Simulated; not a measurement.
## Equation of state of manganese, fcc

Level of theory: DFT, BLYP, plane waves (420 eV) with PAW, scalar-relativistic. (PAW data from PBE, frozen cores regenerated.)

The cell is scaled uniformly from the relaxed one, with fractional coordinates and shape fixed. Energies are extrapolated to zero smearing, pressures are those at the given smearing. Magnetic state: spin not included. Spin polarisation is off; a magnetic state may lie lower.

```csv
V (Å³/atom),E − E₀ (meV/atom),P (GPa)
9.812,154.7,42.62
10.258,62.5,25.22
10.704,13.8,11.25
11.150,0.0,0.04
11.596,14.3,-8.97
12.042,51.2,-16.18
12.488,106.0,-21.94
```

(1) Fit a third-order Birch-Murnaghan equation.

Results:

(1) V₀ = 11.13 Å³/atom, B₀ = 253 GPa, B₀′ = 4.5.

Run times: 7 timed runs behind this (BLYP equation of state) took 3.5 to 4.9 s of wall time each (median 4.8 s), on 2 threads (processor not recorded). The program was a development build.
